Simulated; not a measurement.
## What a change of settings does to a run on CuCl

The cell is built from the zincblende type as a first guess.

First run: DFT, PBE, PAW with the program's default frozen-core files, scalar-relativistic.

Command: `dft run input.yaml --threads 1 --pin off --max-ram 2048MiB --backend cpu --events-out ev --progress --plain --runs-dir out` The run took about 27 s on 1 thread of a shared machine.

```yaml
crystal:
  lattice:
    - [0.0, 2.5982368193, 2.5982368193]
    - [2.5982368193, 0.0, 2.5982368193]
    - [2.5982368193, 2.5982368193, 0.0]
  atoms:
    - { symbol: Cu, position: [0.0, 0.0, 0.0] }
    - { symbol: Cl, position: [0.25, 0.25, 0.25] }
kpoints:
  mp_grid: { grid: [12, 12, 12] }
scf:
  occupations: { method: fermi_dirac, width: 0.05 }
hamiltonian:
  xc: pbe
  pseudopotentials: { kind: paw }
output:
  forces: true
  stress: true
relax:
  f_tol: 0.005
  max_steps: 80
  cell: {}
```

Result: converged; relaxed volume 19.949 Å³/atom; 32 SCF iterations in all.

The input is then changed:

```diff
@@ -14,4 +14,5 @@
   xc: pbe
   pseudopotentials: { kind: paw }
+  hubbard: { sites: [{ species: Cu, l: d, u_eff: 6.0 }], double_counting: fll }
 output:
   forces: true
```

(1) What does the second run give?

Results:

(1) It converged; relaxed volume 20.722 Å³/atom; 39 SCF iterations in all.
